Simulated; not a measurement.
## What hybrid functionals make of LuSi₂Ru₂

```
Lu Ru Si
1.0
    -2.06541    2.06541    4.70591
     2.06541   -2.06541    4.70591
     2.06541    2.06541   -4.70591
Lu Ru Si
1 2 2
Direct
  0.00000 0.00000 0.00000
  0.75000 0.25000 0.50000
  0.25000 0.75000 0.50000
  0.37100 0.37100 0.00000
  0.62900 0.62900 0.00000
```

All runs: unnamed code, plane waves and PAW, scalar-relativistic (no spin–orbit coupling), 6×6×6 k-mesh, Gaussian smearing of 0.05 eV, no spin polarisation. Semilocal reference PBE: gap zero (metallic on this mesh), pressure 3.1 GPa. The hybrids carry no U.

Problem. How do gap and pressure depend on the exact exchange?

Solution. 
```tsv
functional	gap	pressure (GPa)	cutoff (eV)	core-seconds
HSE06-type hybrid with an exact-exchange fraction of 0.5	zero (metallic on this mesh)	-5.3	420	260
HSE06	zero (metallic on this mesh)	-1.2	420	240
r2SCAN50	zero (metallic on this mesh)	-6.4	500	500
PBE0-type hybrid with an exact-exchange fraction of 0.3	zero (metallic on this mesh)	-2.1	420	330
```

On shared hosts the hybrid runs at the reference's cutoff took roughly 24 to 33 times the core time of the semilocal one on the same mesh, with some more bands.

Caveats: core times come from shared hosts and scatter; exact exchange suits metals badly: it thins the states at the Fermi level; filled bands differ between k-points; gaps are read on a coarse mesh; in at least one run the atoms feel forces of over 1 eV/Å; stress loosely converged; the cell was built on a prototype listed for this compound, which may not be its ambient form; the mesh of this hybrid run is coarse for a metal.

The zero gap is no real test of the functionals here: the primitive cell holds an odd number of electrons, so without spin polarisation at least one band must stay partly filled, whatever the exchange. Metallic character is also what one expects of broad Ru d states mixed with Si p states.

The pressure does respond. It falls from 3.1 GPa in PBE to -1.2 GPa in HSE06 and -5.3 GPa with an exact-exchange fraction of 0.5, so the fixed cell changes from one that tends to expand to one that tends to contract. Exact exchange probably pulls in the Ru d and Si p density, weakening the repulsion between neighbouring shells and favouring shorter bonds. The PBE0-type result fits this order, but its unscreened exchange contributes alongside the larger fraction. Likewise, the still lower value of r2SCAN50 cannot be credited to exact exchange alone, since its semilocal part differs too. Pressures at a single volume do not establish which functional gives the best equilibrium lattice.

Hardware for the timed runs behind this: 8 threads of Arm Neoverse V2. The machines were shared, and the program was a development build.
